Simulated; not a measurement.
Method: DFT PBE, scalar-relativistic, plane waves, PAW. All cells share a 420 eV cutoff and Γ-centred k meshes spaced at most about 0.3 Å⁻¹ (about 0.25 or finer for metals, 2π included). No spin polarisation.

These are static total energies at zero pressure.

Two relaxed structures of InGaPdSe2:

A.

```
In Ga Pd Se
1.0
     4.09966    0.00000    0.00000
    -2.04983    3.55041    0.00000
     0.00000    0.00000    7.78592
In Ga Pd Se
1 1 1 2
Direct
  0.33333 0.66667 0.99634
  0.00000 0.00000 0.43223
  0.66667 0.33333 0.56188
  0.66667 0.33333 0.22143
  0.00000 0.00000 0.78811
```

B.

```
In Ga Pd Se
1.0
    -2.47884    2.83248    4.03995
     2.47884   -2.83248    4.03995
     2.47884    2.83248   -4.03995
In Ga Pd Se
1 1 1 2
Direct
  0.00000 0.00000 0.00000
  0.50000 0.50000 0.00000
  0.50000 0.00000 0.50000
  0.80383 0.30383 0.50000
  0.19617 0.69617 0.50000
```

Question: Which is lower in energy, and by how much?

Answer: They are level within the accuracy (2 meV/atom apart, with A the lower in these runs). A has space group P3m1 (No. 156), 22.7 Å³/atom and no gap on its mesh; B has space group Immm (No. 71), 22.7 Å³/atom and no gap. Counting Se atoms around Ga, In and Pd (those within 1.25 times the shortest such distance or 1.15 times the sum of covalent radii; a plus sign parts nearer from farther groups; the shortest distance is added where it is long for a bond), A has In 6, Ga 4, Pd 1+3 and B has In 4, Ga 8 from 3.2 Å, Pd 2. Both come from invented guesses.

The k mesh leaves some 4 meV/atom of noise in the energy of each metallic cell. Cells relaxed within their symmetry can be saddle points.
